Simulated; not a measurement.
# KAg2PS4: the cost of one run

Method: DFT PBE, scalar-relativistic, plane waves, PAW.

### Step 1. The structure to begin with

Symmetry: I-42m, No. 121, tetragonal system. The conventional cell has a = 6.647 Å, b = 6.647 Å, c = 8.169 Å, α = 90.00°, β = 90.00°, γ = 90.00°. Around K (site symmetry -42m) lie 8 S at 3.21 to 3.40 Å. Ag (site symmetry -4) is surrounded by 4 S at 2.60 Å. Around P (site symmetry -42m) lie 4 S at 2.05 Å. S (site symmetry m) is surrounded by 1 P at 2.05 Å and 2 Ag at 2.60 Å.

Coordinates:

```cif
data_structure
_symmetry_space_group_name_H-M 'P 1'
_symmetry_Int_Tables_number 1
_cell_length_a 6.2271
_cell_length_b 6.2271
_cell_length_c 6.2271
_cell_angle_alpha 115.485
_cell_angle_beta 115.485
_cell_angle_gamma 98.016
_cell_volume 180.48
loop_
_atom_site_label
_atom_site_type_symbol
_atom_site_fract_x
_atom_site_fract_y
_atom_site_fract_z
_atom_site_occupancy
K1 K 0.50000 0.50000 0.00000 1
Ag1 Ag 0.75000 0.25000 0.50000 1
Ag2 Ag 0.25000 0.75000 0.50000 1
P1 P 0.00000 0.00000 0.00000 1
S1 S 0.32111 0.32111 0.36262 1
S2 S 0.67889 0.04151 0.00000 1
S3 S 0.95849 0.95849 0.63738 1
S4 S 0.04151 0.67889 0.00000 1
```

The structure comes from the Crystallography Open Database.

### Step 2. A change within the space group

Against the listed cell: strain xx, yy, zz, yz, xz, xy = +2.9, +2.9, +8.9, +0.0, +0.0, +0.0 %; atoms moved by 0.25 Å root mean square, at most 0.35 Å.

input.yaml

```yaml
crystal:
  lattice:
    - [-3.420863544, 3.420863544, 4.449327552]
    - [3.420863544, -3.420863544, 4.449327552]
    - [3.420863544, 3.420863544, -4.449327552]
  atoms:
    - { symbol: K, position: [0.5, 0.5, 0.0] }
    - { symbol: Ag, position: [0.75, 0.25, 0.5] }
    - { symbol: Ag, position: [0.25, 0.75, 0.5] }
    - { symbol: P, position: [0.0, 0.0, 0.0] }
    - { symbol: S, position: [0.3761251944, 0.3761251944, 0.4259569448] }
    - { symbol: S, position: [0.6238748056, 0.0498317505, 0.0] }
    - { symbol: S, position: [0.9501682495, 0.9501682495, 0.5740430552] }
    - { symbol: S, position: [0.0498317505, 0.6238748056, 0.0] }
basis:
  ecutwfc: 420
kpoints:
  mp_grid: { grid: [6, 6, 6] }
hamiltonian:
  xc: pbe
scf:
  occupations: { method: gaussian, width: 0.02 }
output:
  forces: true
  stress: true
  eigenvalues: true
  populations: true
  write_density: true
  write_potential: true
  elf: true
  volumetric_format: npy
```

Command:

```sh
$ dft run input.yaml --threads 1 --pin off --max-ram 2560MiB --backend cpu --events-out ev --progress --plain --runs-dir out
```

**Question.** How long does this run take on 1 thread of Intel Xeon Platinum 8488C (Sapphire Rapids), shared host, and how much memory does it need?

About 23 s, with a peak of 0.67 GiB.
